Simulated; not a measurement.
Elements on the sites of an ideal rock salt lattice, at a guessed lattice constant:

```
CELL_PARAMETERS angstrom
-4.52215 -4.52215 0.00000
0.00000 4.52215 4.52215
-4.52215 4.52215 -4.52215
ATOMIC_POSITIONS crystal
N 0.16667 0.33333 0.83333
N 0.66667 0.33333 0.83333
N 0.50000 0.50000 0.50000
N 0.00000 0.50000 0.50000
N 0.33333 0.66667 0.16667
N 0.83333 0.66667 0.16667
N 0.16667 0.83333 0.83333
N 0.66667 0.83333 0.83333
N 0.50000 0.00000 0.50000
N 0.00000 0.00000 0.50000
N 0.33333 0.16667 0.16667
N 0.83333 0.16667 0.16667
Ti 0.50000 0.00000 0.00000
Ti 0.33333 0.16667 0.66667
Ti 0.66667 0.83333 0.33333
Hf 0.83333 0.16667 0.66667
Hf 0.00000 0.50000 0.00000
Hf 0.16667 0.83333 0.33333
Ta 0.00000 0.00000 0.00000
Ta 0.66667 0.33333 0.33333
Ta 0.33333 0.66667 0.66667
W 0.16667 0.33333 0.33333
W 0.50000 0.50000 0.00000
W 0.83333 0.66667 0.66667
```

Cell and atoms were relaxed without symmetry on coarser meshes and computed once more. These are results of DFT PBE, scalar-relativistic, plane waves, PAW, not measurements.

Cutoff 420 eV; k points 6×6×5 on the computed 24-atom cell (Γ-centred); Gaussian smearing, width 0.10 eV; no spin polarisation.

The relaxation ran on 3×3×2 (shifted) and then 4×4×3 k points with a smearing of 0.1 eV, from sites shaken by 0.02 Å.

What does the relaxation give?

A volume of 10.63 Å³/atom and no gap on the mesh. It lies 1.05 eV/atom below the elements' standard states (static lattices, no corrections for gases). The atoms leave their sites by 0.13 Å (root mean square) and 0.27 Å at most, and the cell stretches by up to 1.1 % at fixed volume.

```yaml
crystal:
  lattice:
    - [-4.44304, -4.44201, -0.02784]
    - [0.04493, 4.42464, 4.38518]
    - [-4.39405, 4.36534, -4.37075]
  atoms:
    - { symbol: N, position: [0.17408, 0.33095, 0.83171] }
    - { symbol: N, position: [0.66163, 0.31674, 0.83400] }
    - { symbol: N, position: [0.52548, 0.50284, 0.50437] }
    - { symbol: N, position: [0.97321, 0.50801, 0.50741] }
    - { symbol: N, position: [0.34207, 0.66566, 0.15832] }
    - { symbol: N, position: [0.83248, 0.66343, 0.16927] }
    - { symbol: N, position: [0.18902, 0.83958, 0.82928] }
    - { symbol: N, position: [0.64098, 0.83836, 0.83215] }
    - { symbol: N, position: [0.50003, 0.99892, 0.49673] }
    - { symbol: N, position: [0.99559, 0.98871, 0.50238] }
    - { symbol: N, position: [0.31979, 0.18034, 0.16012] }
    - { symbol: N, position: [0.84357, 0.15766, 0.17325] }
    - { symbol: Ti, position: [0.50364, 0.01634, 0.01492] }
    - { symbol: Ti, position: [0.33690, 0.17154, 0.67521] }
    - { symbol: Ti, position: [0.64910, 0.81124, 0.32233] }
    - { symbol: Hf, position: [0.83382, 0.16319, 0.65410] }
    - { symbol: Hf, position: [0.00581, 0.49861, 0.99838] }
    - { symbol: Hf, position: [0.16627, 0.83345, 0.33708] }
    - { symbol: Ta, position: [0.98326, 0.97952, 0.98962] }
    - { symbol: Ta, position: [0.65653, 0.31957, 0.32376] }
    - { symbol: Ta, position: [0.33018, 0.65600, 0.64733] }
    - { symbol: W, position: [0.17557, 0.35430, 0.35179] }
    - { symbol: W, position: [0.52124, 0.51284, 0.98882] }
    - { symbol: W, position: [0.83039, 0.67342, 0.70183] }
```

The final mesh leaves forces up to 0.11 eV/Å and stresses up to 0.3 GPa: the relaxation ran on a coarser mesh, so the cell's shape, its bonds and its energy belong partly to that mesh.

Spin-orbit coupling is left out, which matters for the bands of heavy elements. Spin polarisation was left out, and a magnetic state may lie lower.

Cost: 2 runs of about 26 core-minutes in all (earlier runs that led there not counted), on Intel Xeon Platinum 8488C (Sapphire Rapids) (shared hosts).